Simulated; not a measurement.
# Rb-87 nuclear quadrupole resonance in RbTh3F13

Cell: a COD entry, its atoms then relaxed with PBE in this cell.

```
Rb Th F
1.0
     8.17600    0.00000    0.00000
     0.00000    7.44530    0.00000
     0.00000    0.00000    8.64900
Rb Th F
2 6 26
Direct
  0.50000 0.89585 0.69503
  0.50000 0.10415 0.19503
  0.00000 0.89176 0.00006
  0.00000 0.10824 0.50006
  0.74665 0.39684 0.83489
  0.74665 0.60316 0.33489
  0.25335 0.60316 0.33489
  0.25335 0.39684 0.83489
  0.00000 0.60030 0.45943
  0.00000 0.39970 0.95943
  0.00000 0.96711 0.73541
  0.00000 0.03289 0.23541
  0.50000 0.77289 0.36897
  0.50000 0.22711 0.86897
  0.19675 0.88664 0.45751
  0.19675 0.11336 0.95751
  0.80325 0.11336 0.95751
  0.80325 0.88664 0.45751
  0.25810 0.82432 0.14337
  0.25810 0.17568 0.64337
  0.74190 0.17568 0.64337
  0.74190 0.82432 0.14337
  0.69570 0.54897 0.59725
  0.69570 0.45103 0.09725
  0.30430 0.45103 0.09725
  0.30430 0.54897 0.59725
  0.00000 0.63719 0.17767
  0.00000 0.36281 0.67767
  0.82600 0.69628 0.86370
  0.82600 0.30372 0.36370
  0.17400 0.30372 0.36370
  0.17400 0.69628 0.86370
  0.50000 0.56449 0.84848
  0.50000 0.43551 0.34848
```

Atom numbers follow the list; atoms alike are taken as one site, whose name carries the number of the first.

Method: Kohn–Sham DFT, r2SCAN, plane waves and PAW, scalar-relativistic, 500 eV cutoff, Γ-centred 3×3×3 k-points, Fermi–Dirac smearing 0.02 eV.

Rb-87: I = 3/2, Q = 133.5 mb (year-2017 value). Static lattice, zero field.

Problem. At which frequencies do the Rb-87 NQR lines lie?

Solution. For I = 3/2 there is one line, ν = (|C_Q|/2)(1 + η²/3)^½.

```json
{"site": "Rb", "atoms": "1, 2", "V_zz (10²¹ V/m²)": "-4.18", "C_Q (MHz)": "-13.5", "η": "0.38", "line frequencies (MHz)": "6.91"}
```

Problem. And for 85Rb (I = 5/2, Q = 276.0 mb) on Rb?

Solution. C_Q scales with Q to -27.9 MHz, with lines at 4.79, 8.15 MHz.

Without spin–orbit coupling (the program notes it for Rb) the gradients can shift by some per cent, and by up to a factor of two, as the program warns.

Timing: a run of the calculation behind this (34 atoms in its input) took 2.5 min on one thread of Intel Xeon Platinum 8559C (Emerald Rapids). Launch command: `dft run input.yaml --threads 1 --pin off --max-ram 3072MiB --backend cpu --events-out ev --progress --plain --runs-dir out`. The host was shared, and the program was a development build.
